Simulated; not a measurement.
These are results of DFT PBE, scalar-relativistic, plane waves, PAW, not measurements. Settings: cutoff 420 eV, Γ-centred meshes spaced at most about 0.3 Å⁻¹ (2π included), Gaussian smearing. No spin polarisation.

Each guess is relaxed in cell and atoms at zero pressure, on a coarse mesh first where it starts far from rest and then on a converged one. The steps can't lower the symmetry of the start, but it can rise. Energies are static (0 K, no zero-point motion).

Two unrelaxed guesses for Al₂B₃As₅:

Guess 1.

Space group I-4m2 (No. 119). a = 3.663 Å, b = 3.663 Å, c = 25.900 Å, α = 90.00°, β = 90.00°, γ = 90.00°
```tsv
atom	site	symmetry	x	y	z
Al	4e	2mm.	0.5000	0.5000	0.4000
B	4e	2mm.	0.5000	0.5000	0.2000
B	2b	-4m2	0.5000	0.5000	0.0000
As	4f	2mm.	0.5000	0.0000	0.3500
As	4f	2mm.	0.0000	0.5000	0.4500
As	2c	-4m2	0.0000	0.5000	0.2500
```

Guess 2.

Space group I-4m2 (No. 119). a = 3.663 Å, b = 3.663 Å, c = 25.900 Å, α = 90.00°, β = 90.00°, γ = 90.00°
```
atom  site  symmetry       x       y       z
  Al    4e      2mm. 0.5000  0.5000  0.3000
   B    4e      2mm. 0.0000  0.0000  0.4000
   B    2a      -4m2  0.0000  0.0000  0.0000
  As    4f      2mm. 0.5000  0.0000  0.3500
  As    4f      2mm. 0.0000  0.5000  0.4500
  As    2c      -4m2  0.0000  0.5000  0.2500
```

Question: Which guess leads to the lower structure, and by how much?

Answer: Guess 2 ends lower, by 26 meV/atom. Guess 1: I-4m2 at 17.4 Å³/atom → I-4m2 at 17.5 Å³/atom; Guess 2: I-4m2 at 17.4 Å³/atom → I-4m2 at 17.4 Å³/atom. Counting As atoms around Al and B (those within 1.25 times the shortest such distance or 1.15 times the sum of covalent radii, 1.27 where that leaves under three), the end of guess 1 and the end of guess 2 both have Al 4, B 4. End of guess 1. Conventional cell: a = 3.618 Å, c = 26.707 Å. Around Al lie 4 As at 2.41 Å; B on a site of symmetry 2mm is surrounded by 4 As at 2.15 Å; around As on a site of symmetry 2mm lie 2 B at 2.15 Å and 2 Al at 2.41 Å; 3 more sites not described. End of guess 2. Conventional cell: a = 3.617 Å, c = 26.609 Å. Al has 4 As at 2.39–2.41 Å; B on a site of symmetry 2mm has 4 As at 2.15 Å; around As on a site of symmetry 2mm lie 2 B at 2.15 Å and 2 Al at 2.41 Å; 3 more sites not described.

Ends held by symmetry can be saddle points.
